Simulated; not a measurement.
A trial cell of Zn₆O, before relaxation:

Space group P3m1 (No. 156). a = 2.900 Å, b = 2.900 Å, c = 12.700 Å, α = 90.00°, β = 90.00°, γ = 120.00°
```json
{"atom": "Zn", "site": "1b", "symmetry": "3m.", "x": "0.3333", "y": "0.6667", "z": "0.2320"}
{"atom": "Zn", "site": "1a", "symmetry": "3m.", "x": "0.0000", "y": "0.0000", "z": "0.0000"}
{"atom": "Zn", "site": "1a", "symmetry": "3m.", "x": "0.0000", "y": "0.0000", "z": "0.3860"}
{"atom": "Zn", "site": "1b", "symmetry": "3m.", "x": "0.3333", "y": "0.6667", "z": "0.5390"}
{"atom": "Zn", "site": "1a", "symmetry": "3m.", "x": "0.0000", "y": "0.0000", "z": "0.6930"}
{"atom": "Zn", "site": "1b", "symmetry": "3m.", "x": "0.3333", "y": "0.6667", "z": "0.8460"}
{"atom": "O", "site": "1b", "symmetry": "3m.", "x": "0.3333", "y": "0.6667", "z": "0.0790"}
```

Theory: DFT PBE, scalar-relativistic, plane waves, PAW. Cutoff 420 eV, Gaussian smearing, Γ-centred meshes. Cell and atoms relax first on a coarse mesh, the cell is then made exact in the group found at 0.06 to 0.08 Å, and last on a converged mesh; the steps can't lower the symmetry of their start. No spin polarisation.

A guess keeps its type if space group and coordination stay and the shape of the cell changes little (axis ratios within about 15 %, angles within 6°); the volume may change.

Task: Will the relaxed cell still be of the starting type?

Result: It keeps its type. The symmetry stays P3m1 (No. 156). The volume per atom grows by 11.3 %, from 13.2 to 14.7 Å³. The shortest distance goes from 1.94 Å (Zn–O) to 1.92 Å (Zn–O). The ratio c/a of the conventional cell changes by a factor of 1.01. Counting neighbours within 15 % of an atom's shortest distance, the start has O 4, Zn 1/3/12 and the end O 4, Zn 1/3/12.

The last run used a 12×12×4 mesh (in the run's order of axes) for its 7-atom cell and Gaussian smearing of 0.10 eV. A later test with randomly moved atoms led to a structure 13 meV/atom lower, so this end is a saddle point or a shallow minimum. Another cell of the same search, in Cm, lies 13 meV/atom lower, so this cell isn't the stable form at this level.

In counts of neighbours, a slash parts the counts of unlike sites.

Wall times with 7 atoms in the input, where recorded: PBE single point (2 runs), 31 s each; PBE cell relaxation (3 runs), 59 s to 9.9 min each. They ran on one thread of Arm Neoverse V2 or Intel Xeon 6975P-C (Granite Rapids). Launch command: `dft run input.yaml --threads 1 --pin off --max-ram 2560MiB --backend cpu --events-out ev --progress --plain --runs-dir out`. This isn't a like-for-like benchmark. The hosts were shared with other jobs. The program was a development build.
